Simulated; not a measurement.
## Ca4Al2Pd3Rh, a cell with a point defect

```
Pd Rh Al Ca
1.0
    -0.03376    5.75276    0.02047
     5.00820   -2.90570    0.00500
     1.65221   -0.03666   -7.50116
Pd Rh Al Ca
3 1 2 4
Direct
  0.25510 0.23735 0.98826
  0.00119 0.75777 0.49385
  0.71395 0.73183 0.99923
  0.01284 0.25209 0.48899
  0.11587 0.97875 0.76518
  0.87618 0.01429 0.26498
  0.50668 0.68291 0.64647
  0.79307 0.29267 0.84295
  0.51138 0.28586 0.33777
  0.22452 0.70748 0.14598
```

Method: PBE, no spin polarisation; PAW, plane waves to 420 eV, 4×4×3 (shifted by 0, 0.5, 0.5 steps) mesh, fermi-dirac occupations (width 0.1 eV), atoms fixed.

Stress: The pressure is 2.1 GPa (compression positive), so with the atoms held at these fractions the cell would first expand; the forces are large, so a full relaxation may end otherwise. The principal stresses 1.3, 1.7, 3.4 GPa differ, so its shape would change too.
Forces: The largest is on Al6: 1.81 eV/Å, components (-0.77, -0.04, 1.64). It makes 162° with the line to a nearest neighbour, Rh4 at 2.29 Å, pointing away from it.
Electronic structure: It is a metal, with about 4.7 states/eV a cell as the mean within 0.25 eV of the Fermi level.
Formation energy: -0.68 eV an atom against the elements' usual phases (free molecules for gases, crystals otherwise, with no correction for O₂ or N₂), so it is bound against them; other compounds may still compete. Relaxing would lower it.

Origin: a cell with a point defect, so it need not be a known compound. Caveats: the k mesh is coarse if the cell is a metal; atoms or cell far from equilibrium.

Time and hardware: the run behind this (10 atoms in its input) took 13 s (wall time) on 2 threads (processor not recorded). The program was a development build.
